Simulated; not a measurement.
# Transmission past a defect: Cr wire along [100], 2 atoms a period, Li placed on top of one Cr

Aim: how much does this defect scatter, and at which energies?

Calculated with an electronic-structure code; DFT PBE, plane waves, PAW; relaxation of a wire's period, in the first sound run; inputs show where later runs differ.

In doubt: warnings of the run leave room for a lower electronic state, so energies may not be the lowest and differences between runs may mislead.

## (1) The structure

The cell holds 2 atoms: 2 Cr. Cell: a = 8.225 Å, b = 8.225 Å, c = 2.850 Å, α = 90.0°, β = 90.0°, γ = 90.0°. Vacuum lies along a and b. The structure's axis is c.

## (2) Relaxing the period

Band widths follow the bond lengths, so the wire is relaxed first. The atoms and the third cell vector are free; the box across stays fixed as vacuum. Moments are seeded so that a magnetic state can form if it lies lower. A Fermi-Dirac smearing is set since the result may be a metal. The pressure printed is a third of the stress's trace over the whole box, vacuum included; only the stress along the axis is relaxed.

File input.yaml:

```yaml
crystal:
  lattice:
    - [8.225, 0.0, 0.0]
    - [0.0, 8.225, 0.0]
    - [0.0, 0.0, 2.85]
  atoms:
    - { symbol: Cr, position: [0.41337386, 0.41337386, 0.0], spin: 4.0 }
    - { symbol: Cr, position: [0.58662614, 0.58662614, 0.5], spin: 4.0 }
magnetization:
  spin_polarized: true
kpoints:
  mp_grid: { grid: [1, 1, 29] }
scf:
  occupations: { method: fermi_dirac, width: 0.05 }
hamiltonian:
  xc: pbe
relax:
  cell: { fix: [a, b, alpha, beta, gamma] }
  max_steps: 60
```

Launch:

```console
$ dft run input.yaml --threads 4 --pin off --max-ram 16384MiB --backend cpu --events-out ev --progress --plain --runs-dir out
```

Numbers of over 12 decimals in the logs are rounded to 6 here.

The log of the run:

```text
Engine: dft, aarch64-unknown-linux-gnu
Pseudopotentials: kind: paw
Pseudopotential: Cr, paw, valence charge 14, recommended cutoff 420 eV (normal), Cr.paw
Functional definition: PBE
  parameter kappa = 0.804
  parameter beta = 0.066725
  exchange = pbe_x(kappa = kappa, mu = beta*pi^2/3)
  correlation = pbe_c(beta = beta)
Crystal: 2 atoms, lattice volume = 192.804 Å³
Basis set: ecut = 420 eV, 3777 PW (Γ), exchange–correlation on 120×120×40 points (8 copies of the dense FFT grid, shifted against one another)
Bands: 22, of which v1, the nominal top of the filled ones, is band 14 counted from 1 (13 counted from 0)
Symmetry: 8 space group operations
Space group: Cmcm (ITA 63), of the structure as read, at distance tolerance 5.8e-5 Å
Magnetic group: BNS 63.457 (UNI 555), of the structure as read, at distance tolerance 5.8e-5 Å
k-points: 15 of 29
Non-local potential: Cr, projectors of the file, l = 0: 3, l = 1: 2, l = 2: 3, l = 3: 1
PAW form: soft (Blöchl's): semilocal exchange-correlation on the pseudo side does not see the compensation charge
PAW one-centre angular grid: Cr, 590 points (default); XC on 64 Gauss nodes
Initial density: superposition of atomic densities (neutral atoms: chi_scale 0, normalization atom)
Starting moments: Σ|m| = 8 μB on 2 of 2 sites
Initial wavefunctions: pseudopotential atomic-orbital guess
Functional: x = pbe(κ = 0.804, μ = 0.219515), c = pbe(β = 0.066725)
SCF iter   1: F=—  HF=-6749.639101 eV  |F-HF|=—  |Δ(HF+E_count)|=         —  Δρ=1.91e-2 (↑1.91e-2 ↓1.81e-2)  dr2=3.15e0  dr2_m=2.53e-1  M=7.980 μB ∫|m|=7.980 μB  β_m=0.30  ethr=3.10e-3  ⟨swp⟩=6.3  Hψ=3003  notcnv=0
Mixer restart at iter 1: flushing history
preconditioner: auto → LDOS  [metal: Δε(μ)=0.014 eV  Ē_g=3.921 eV  σ=0.050 eV  W_gap=0.07  n_scr=20 (ndim 8)  ℏωp=9.3 eV  f_vac=0.603  D(μ)=2.62/eV (n_scr^D=12)]
spin=Collinear: LDOS preconditioning applied to the charge; magnetization (m = ρ↑ − ρ↓) channel mixes plain (no charge-response kernel on spin).
SCF iter   2: F=—  HF=-6748.944671 eV  |F-HF|=—  |Δ(HF+E_count)|=   6.94e-1  Δρ=1.12e-2 (↑1.01e-2 ↓1.12e-2)  dr2=6.01e-1  dr2_m=1.27e-1  M=8.119 μB ∫|m|=8.120 μB  β_m=0.42  ethr=3.10e-3  ⟨swp⟩=2.2  Hψ=1299  notcnv=0  defer=30
SCF iter   3: F=—  HF=-6748.887898 eV  |F-HF|=—  |Δ(HF+E_count)|=   5.68e-2  Δρ=5.18e-3 (↑5.18e-3 ↓4.09e-3)  dr2=2.90e-2  dr2_m=3.05e-2  M=8.302 μB ∫|m|=8.303 μB  β_m=0.61  ethr=2.14e-3  ⟨swp⟩=2.1  Hψ=1085  notcnv=0  defer=30
SCF iter   4: F=—  HF=-6748.937304 eV  |F-HF|=—  |Δ(HF+E_count)|=         —  Δρ=1.18e-3 (↑1.18e-3 ↓1.01e-3)  dr2=3.89e-3  dr2_m=1.60e-3  M=8.337 μB ∫|m|=8.337 μB  β_m=0.61  ethr=1.04e-4  ⟨swp⟩=2.5  Hψ=1241  notcnv=0  defer=30
Mixer restart at iter 4: flushing history
SCF iter   5: F=—  HF=-6748.940915 eV  |F-HF|=—  |Δ(HF+E_count)|=   3.61e-3  Δρ=5.83e-4 (↑5.83e-4 ↓5.37e-4)  dr2=7.06e-4  dr2_m=4.19e-4  M=8.337 μB ∫|m|=8.337 μB  β_m=0.78  ethr=1.39e-5  ⟨swp⟩=2.0  Hψ=1019  notcnv=0  defer=30
SCF iter   6: F=—  HF=-6748.942979 eV  |F-HF|=—  |Δ(HF+E_count)|=   2.06e-3  Δρ=2.90e-4 (↑2.90e-4 ↓2.15e-4)  dr2=3.13e-4  dr2_m=5.23e-5  M=8.337 μB ∫|m|=8.337 μB  β_m=0.75  ethr=2.52e-6  ⟨swp⟩=2.5  Hψ=1183  notcnv=0  defer=30
SCF iter   7: F=—  HF=-6748.943161 eV  |F-HF|=—  |Δ(HF+E_count)|=   1.82e-4  Δρ=2.59e-4 (↑2.59e-4 ↓1.43e-4)  dr2=4.20e-5  dr2_m=6.50e-5  M=8.327 μB ∫|m|=8.328 μB  β_m=0.88  ethr=1.12e-6  ⟨swp⟩=2.5  Hψ=1018  notcnv=0  defer=30
SCF iter   8: F=—  HF=-6748.943161 eV  |F-HF|=—  |Δ(HF+E_count)|=   3.31e-7  Δρ=6.27e-5 (↑6.27e-5 ↓2.82e-5)  dr2=1.86e-5  dr2_m=1.82e-6  M=8.331 μB ∫|m|=8.331 μB  β_m=0.86  ethr=1.50e-7  ⟨swp⟩=2.5  Hψ=933  notcnv=0  defer=30
SCF iter   9: F=—  HF=-6748.943163 eV  |F-HF|=—  |Δ(HF+E_count)|=   1.71e-6  Δρ=2.45e-5 (↑2.45e-5 ↓1.23e-5)  dr2=4.38e-7  dr2_m=5.24e-7  M=8.328 μB ∫|m|=8.329 μB  β_m=0.88  ethr=6.65e-8  ⟨swp⟩=2.3  Hψ=935  notcnv=0  defer=30
SCF iter  10: F=—  HF=-6748.943162 eV  |F-HF|=—  |Δ(HF+E_count)|=   2.32e-7  Δρ=3.27e-6 (↑3.27e-6 ↓3.06e-6)  dr2=8.15e-9  dr2_m=1.47e-8  M=8.328 μB ∫|m|=8.329 μB  β_m=0.89  ethr=1.57e-9  ⟨swp⟩=2.2  Hψ=958  notcnv=0  defer=30
SCF iter  11: F=-6748.943163 eV  HF=-6748.943163 eV  |F-HF|=2.30e-10  |Δ(HF+E_count)|=   2.88e-8  Δρ=6.51e-7 (↑6.51e-7 ↓3.47e-7)  dr2=1.05e-9  dr2_m=2.73e-10  M=8.328 μB ∫|m|=8.329 μB  ethr=2.91e-11  ⟨swp⟩=1.7  Hψ=1966  notcnv=0
SCF 1 converged in 11 iterations: F = -6748.943163 eV  dr2 = 1.05e-9
  greatest PAW one-centre occupation: 1.000 electrons in one spin orbital (limit 2), on the Cr atom at site 1 (counted from 0), in its partial waves of l = 0
relax step   1: F+E_penalty+E_count = -6748.94316251 eV  Δ(F+E_penalty+E_count) = +0.000e0 eV  max|allowed force component| = 1.137e0 eV/Å  Δτ_max = 0.0000 Å  P = +0.878 GPa  Ω = 192.804 Å³  fix = [a, b, alpha, beta, gamma]  reactions: a +1.333, b +1.333 GPa; gamma -1.332 GPa/rad  (11 SCF iters, dr2 threshold 1.00e-7 eV, accepted)
Crystal: 2 atoms, lattice volume = 187.566 Å³
Basis set: ecut = 420 eV, 3697 PW (Γ), exchange–correlation on 120×120×40 points (8 copies of the dense FFT grid, shifted against one another)
Initial density: handed on by an earlier stage of this run
Starting moments: Σ|m| = 8 μB on 2 of 2 sites; this step starts from the density that it was given
Initial wavefunctions: those handed on with the density
iter 1 solved again at ethr=2.99e-4 eV; its pass at ethr=3.10e-3 eV (dr2=8.37e-2 eV) is discarded
SCF iter   1: F=—  HF=-6749.231153 eV  |F-HF|=—  |Δ(HF+E_count)|=         —  Δρ=1.57e-2 (↑1.57e-2 ↓1.31e-2)  dr2=8.31e-2  dr2_m=3.44e-1  M=9.245 μB ∫|m|=9.245 μB  β_m=0.30  ethr=2.99e-4  ⟨swp⟩=1.0  Hψ=3471  notcnv=0
preconditioner: auto → LDOS  [metal: Δε(μ)=0.039 eV  Ē_g=3.806 eV  σ=0.050 eV  W_gap=0.19  n_scr=20 (ndim 8)  ℏωp=9.4 eV  f_vac=0.623  D(μ)=2.84/eV (n_scr^D=12)]
spin=Collinear: LDOS preconditioning applied to the charge; magnetization (m = ρ↑ − ρ↓) channel mixes plain (no charge-response kernel on spin).
SCF iter   2: F=—  HF=-6749.201760 eV  |F-HF|=—  |Δ(HF+E_count)|=   2.94e-2  Δρ=9.42e-3 (↑9.42e-3 ↓8.74e-3)  dr2=2.28e-2  dr2_m=1.37e-1  M=9.190 μB ∫|m|=9.190 μB  β_m=0.53  ethr=2.97e-4  ⟨swp⟩=2.0  Hψ=966  notcnv=0
SCF iter   3: F=—  HF=-6749.212217 eV  |F-HF|=—  |Δ(HF+E_count)|=   1.05e-2  Δρ=3.99e-3 (↑3.99e-3 ↓2.77e-3)  dr2=8.28e-3  dr2_m=1.85e-2  M=9.268 μB ∫|m|=9.268 μB  β_m=0.50  ethr=8.13e-5  ⟨swp⟩=2.5  Hψ=1316  notcnv=0
SCF iter   4: F=—  HF=-6749.209341 eV  |F-HF|=—  |Δ(HF+E_count)|=   2.88e-3  Δρ=6.87e-4 (↑6.87e-4 ↓5.82e-4)  dr2=2.93e-4  dr2_m=5.79e-4  M=9.257 μB ∫|m|=9.257 μB  β_m=0.72  ethr=2.96e-5  ⟨swp⟩=2.5  Hψ=1171  notcnv=0
[...]
SCF iter   7: F=—  HF=-6749.379867 eV  |F-HF|=—  |Δ(HF+E_count)|=   2.52e-6  Δρ=7.90e-6 (↑6.93e-6 ↓7.90e-6)  dr2=5.18e-8  dr2_m=7.99e-8  M=9.809 μB ∫|m|=9.809 μB  β_m=0.86  ethr=2.88e-9  ⟨swp⟩=2.5  Hψ=951  notcnv=0
SCF iter   8: F=-6749.379868 eV  HF=-6749.379868 eV  |F-HF|=3.02e-9  |Δ(HF+E_count)|=   4.93e-7  Δρ=1.41e-6 (↑1.04e-6 ↓1.41e-6)  dr2=9.91e-9  dr2_m=1.41e-9  M=9.809 μB ∫|m|=9.809 μB  ethr=1.85e-10  ⟨swp⟩=1.9  Hψ=2122  notcnv=0
SCF 3 converged in 8 iterations: F = -6749.379868 eV  dr2 = 9.91e-9
relax step   3: F+E_penalty+E_count = -6749.37986786 eV  Δ(F+E_penalty+E_count) = -1.697e-1 eV  max|allowed force component| = 1.444e-1 eV/Å  Δτ_max = 0.1966 Å  P = -0.010 GPa  Ω = 188.983 Å³  energy of the carried Pulay correction = +2.141e-4 eV  fix = [a, b, alpha, beta, gamma]  reactions: a -0.239, b -0.239 GPa; gamma +0.246 GPa/rad  (8 SCF iters, dr2 threshold 2.00e-7 eV, accepted)
[...]
relax step   4: F+E_penalty+E_count = -6749.39096996 eV  Δ(F+E_penalty+E_count) = -1.110e-2 eV  max|allowed force component| = 2.403e-2 eV/Å  Δτ_max = 0.0360 Å  P = +0.078 GPa  Ω = 189.963 Å³  energy of the carried Pulay correction = +1.588e-4 eV  fix = [a, b, alpha, beta, gamma]  reactions: a -0.050, b -0.050 GPa; gamma +0.057 GPa/rad  (7 SCF iters, dr2 threshold 2.00e-7 eV, accepted)
[...]
relax step   5: F+E_penalty+E_count = -6749.39312578 eV  Δ(F+E_penalty+E_count) = -2.156e-3 eV  max|allowed force component| = 2.153e-3 eV/Å  Δτ_max = 0.0076 Å  P = +0.017 GPa  Ω = 191.464 Å³  energy of the carried Pulay correction = +7.465e-5 eV  fix = [a, b, alpha, beta, gamma]  reactions: a -0.018, b -0.018 GPa; gamma +0.024 GPa/rad  (7 SCF iters, dr2 threshold 2.00e-7 eV, accepted)
[...]
relax step   6: F+E_penalty+E_count = -6749.39324228 eV  Δ(F+E_penalty+E_count) = -1.165e-4 eV  max|allowed force component| = 8.756e-4 eV/Å  Δτ_max = 0.0016 Å  P = -0.012 GPa  Ω = 192.070 Å³  energy of the carried Pulay correction = +4.083e-5 eV  fix = [a, b, alpha, beta, gamma]  reactions: a -0.014, b -0.014 GPa; gamma +0.019 GPa/rad  (7 SCF iters, dr2 threshold 1.92e-8 eV, accepted)
Initial wavefunctions: pseudopotential atomic-orbital guess (no wavefunctions were taken with the density)
iter 1 solved again at ethr=1.58e-7 eV; its pass at ethr=3.10e-3 eV (dr2=4.41e-5 eV) is discarded
SCF iter   1: F=—  HF=-6749.393207 eV  |F-HF|=—  |Δ(HF+E_count)|=         —  Δρ=2.00e-6 (↑1.71e-6 ↓2.00e-6)  dr2=7.94e-9  dr2_m=1.42e-9  M=9.796 μB ∫|m|=9.796 μB  β_m=0.65  ethr=1.58e-7  ⟨swp⟩=3.2  Hψ=4792  notcnv=0
eigensolver tolerance schedule: the retry pair's looser diagonalisation over-reported the residual by 5555.31 of it (diagonalisation noise at 0.39 of the residual, at the tolerance the schedule requests for it); recorded, not acted on — ethr = c·dr2/N_el stays at c = 1.0e-1
preconditioner: auto → Resta (q_TF=auto, 1.979 Å⁻¹)  ε∞=6.8  [insulator: Δε(μ)=0.142 eV  Ē_g=3.843 eV  σ=0.050 eV  W_gap=0.60  n_scr=20 (ndim 8)  ℏωp=9.3 eV  f_vac=0.604  D(μ)=1.82/eV (n_scr^D=8)  ε∞_Penn≈6.8  vacuum switching on, ρ_ref=1.1e-3 e/Å³]
spin=Collinear: Resta preconditioning applied to the charge; magnetization (m = ρ↑ − ρ↓) channel mixes plain (no charge-response kernel on spin).
SCF iter   2: F=—  HF=-6749.393211 eV  |F-HF|=—  |Δ(HF+E_count)|=   3.69e-6  Δρ=8.06e-7 (↑8.06e-7 ↓7.14e-7)  dr2=6.55e-10  dr2_m=5.46e-10  M=9.796 μB ∫|m|=9.796 μB  β_m=0.53  ethr=2.83e-11  ⟨swp⟩=2.8  Hψ=1212  notcnv=0
SCF iter   3: F=—  HF=-6749.393211 eV  |F-HF|=—  |Δ(HF+E_count)|=   1.05e-9  Δρ=3.91e-7 (↑1.96e-7 ↓3.91e-7)  dr2=1.85e-10  dr2_m=4.57e-11  M=9.796 μB ∫|m|=9.796 μB  β_m=0.59  ethr=2.34e-12  ⟨swp⟩=2.0  Hψ=1059  notcnv=0
SCF iter   4: F=—  HF=-6749.393211 eV  |F-HF|=—  |Δ(HF+E_count)|=   2.27e-9  Δρ=1.50e-7 (↑1.50e-7 ↓5.69e-8)  dr2=3.66e-11  dr2_m=1.50e-11  M=9.796 μB ∫|m|=9.796 μB  β_m=0.79  ethr=1.00e-12  ⟨swp⟩=2.0  Hψ=845  notcnv=0
SCF iter   5: F=—  HF=-6749.393211 eV  |F-HF|=—  |Δ(HF+E_count)|=  2.71e-10  Δρ=9.51e-8 (↑9.51e-8 ↓1.53e-8)  dr2=2.22e-11  dr2_m=3.98e-12  M=9.796 μB ∫|m|=9.796 μB  β_m=0.90  ethr=1.00e-12  ⟨swp⟩=1.9  Hψ=789  notcnv=0
SCF iter   6: F=—  HF=-6749.393211 eV  |F-HF|=—  |Δ(HF+E_count)|=  2.73e-11  Δρ=1.02e-8 (↑1.02e-8 ↓6.04e-9)  dr2=1.04e-12  dr2_m=3.99e-14  M=9.796 μB ∫|m|=9.796 μB  β_m=0.95  ethr=1.00e-12  ⟨swp⟩=1.9  Hψ=798  notcnv=0
SCF iter   7: F=-6749.393211 eV  HF=-6749.393211 eV  |F-HF|=7.28e-12  |Δ(HF+E_count)|=  4.55e-12  Δρ=1.74e-8 (↑1.74e-8 ↓2.70e-9)  dr2=7.05e-13  dr2_m=1.03e-13  M=9.796 μB ∫|m|=9.796 μB  ethr=1.00e-12  ⟨swp⟩=3.6  Hψ=2131  notcnv=0
SCF 7 converged in 7 iterations: F = -6749.393211 eV  dr2 = 7.05e-13
relax step   7: F+E_penalty+E_count = -6749.39321087 eV  Δ(F+E_penalty+E_count) = +3.141e-5 eV  max|allowed force component| = 8.743e-4 eV/Å  Δτ_max = 0.0000 Å  P = -0.014 GPa  Ω = 192.070 Å³  fix = [a, b, alpha, beta, gamma]  reactions: a -0.015, b -0.015 GPa; gamma +0.020 GPa/rad  stress off target by 1.13e-2 GPa on what of the cell is left free  SCF on the basis re-selected at this cell (its energy is not comparable with the rows above)  (7 SCF iters)
basis re-selected at this cell: Δ(F+E_penalty+E_count) = +3.141e-5 eV, ΔP = -0.001 GPa vs the last step (what re-selecting the basis moved, of the pressure what is left beyond the Pulay correction that the steps carried, after the strain that the cell walked since its last selection, with what the two solves' SCF thresholds leave and, on support functions, any second-order correction that the steps lacked; it is no m [...]
WARN: an SCF from antiferromagnetic starting moments (-4.07, 4.07 Bohr magnetons, atom by atom) was not made, by what the run has read of turns of its moments that order reads lower: the deck asks for what bars it, or types moments that do (magnetization.spin_polarized, in the input reference, names some of the keys), or the run goes by scf.lower_state_search: light, the default, which as a rule tries one only behind [...]
SCF converged after 7 iterations
Magnetization: 9.7963 μB (18.8981 up, 9.1019 down)
Absolute magnetization: 9.7964 μB (∫|ρ↑−ρ↓|)
Spin contamination: 0.0065 ħ² per cell (⟨S²⟩ above its minimum at these occupations)
Per-site moments (μB) at R_I (Å): [(4.095568, 1.171147), (4.095568, 1.171147)]
Free energy (F): -6749.393211 eV
Harris-Foulkes:  -6749.393211 eV  (|F-HF|=7.28e-12)
Internal energy: -6749.377017 eV  (E = F + TS)
E sigma→0 (E₀):  -6749.385114 eV
Entropy (-TS):   -0.016193 eV (-8.097 meV/atom)
Fermi energy:    -0.653501 eV
--- Per-component energies (eV) ---
  E_band       = -814.066509
  E_kinetic    = 681.112342
  E_local      = -7642.751078  (includes V_loc(G=0)·N_el)
  E_nonlocal   = 177.373605
  E_hartree    = 3408.093394
  E_xc         = -270.426003
  E_vxc        = -344.113307  (∫ρ·V_xc dr)
  E_paw        = -2405.214249  (= ΣΔE_a)
  E_vpaw       = -501.875513  (= ΣTr[D̂ρ^β])
  E_aug_tail   = 0.000721  (compensation charges beyond the density's cutoff)
  E_ewald      = -697.565749
  E_smearing   = -0.016193  (= −TS)
  E_closure    = -0.000000  (closes the sum)
  Σ components = -6749.393211   (vs F -6749.393211, Δ=0.00e0)
--- Forces (eV/Å), atoms counted from 1 ---
  atom   1  Cr    -0.00087431    -0.00087431     0.00000000
  atom   2  Cr     0.00087431     0.00087431     0.00000000
  max |Σ_I F_I| component: 0.00e0 eV/Å
--- Stress (GPa, compression-positive) ---
       -0.014907      -0.020021       0.000000
       -0.020021      -0.014907       0.000000
        0.000000       0.000000      -0.011268
  P = ⅓ Tr σ = -0.0137 GPa (-0.137 kbar)
--- Relaxed structure (6 steps of the walk, 6 accepted, 1 SCFs on fresh bases) ---
  F+E_penalty+E_count = -6749.39321087 eV   max|allowed force component| = 8.743e-4 eV/Å   (the final SCF, on the basis selected at the relaxed cell)
  cell:  # Å, volume = 192.0699 Å³
    - [8.225, 0, 0.0]
    - [0, 8.225, 0.0]
    - [0.0, 0.0, 2.839144]
  atoms:
    - { symbol: Cr, position: [0.392121, 0.392121, 0.0] }
    - { symbol: Cr, position: [0.607879, 0.607879, 0.5] }
```

Elapsed: 12 s, on 4 threads of Arm Neoverse V2, shared host; peak memory 0.52 GiB; 43 s of CPU time.

Step by step:

```tsv
step	energy less that of the first step (eV)	largest force component (eV/Å)	pressure (GPa)	volume (Å³)
1	0.0000	1.1374	0.88	192.80
2	-0.2670	0.8583	1.15	187.57
3	-0.4367	0.1444	-0.01	188.98
4	-0.4478	0.0240	0.08	189.96
5	-0.4500	0.0022	0.02	191.46
6	-0.4501	0.0009	-0.01	192.07
7*	-0.4500	0.0009	-0.01	192.07
```

Relaxation steps marked * repeat the geometry before them on a plane-wave basis chosen anew for their cell, so energy and pressure can jump there.

The run keeps the 8 symmetry operations that it works with, so distortions that break them were not tested.

```tsv
cell as run	before	after	change
c (Å)	2.850	2.839	-0.4 %
```

The atoms that moved most (Å, along periodic axes as changes of fractional coordinates times the final cell, across vacuum about the mean position):

```tsv
atom	dx	dy	dz	length
Cr1	-0.175	-0.175	0.000	0.247
Cr2	0.175	0.175	0.000	0.247
```

The relaxed structure:

```cif
data_structure
_symmetry_space_group_name_H-M 'P 1'
_symmetry_Int_Tables_number 1
_cell_length_a 8.2250
_cell_length_b 8.2250
_cell_length_c 2.8391
_cell_angle_alpha 90.000
_cell_angle_beta 90.000
_cell_angle_gamma 90.000
_cell_volume 192.07
loop_
_atom_site_label
_atom_site_type_symbol
_atom_site_fract_x
_atom_site_fract_y
_atom_site_fract_z
_atom_site_occupancy
Cr1 Cr 0.39212 0.39212 0.00000 1
Cr2 Cr 0.60788 0.60788 0.50000 1
```

This step gave:

```
energy at zero smearing    : -6749.3851 eV
total moment               : 9.796 μB
absolute moment            : 9.796 μB
cell length along the wire : 2.839 Å
```

Site moment by atom:

```tsv
atom	site moment (μB)
Cr1	4.10
Cr2	4.10
```

The cell's length comes to 2.839 Å with an absolute moment of 9.80 μB a cell.

(Part 1 of 3 ends here.)

[Logs are printed without paths, hosts, clocks, repeated set-up lines and the standing remarks that a program may print on its own settings, such as how far it seeks lower states.]

[Hosts, paths, dates, database ids (printed as entryN), source tags and the programs' standing remarks are cut or masked in the printed files.]
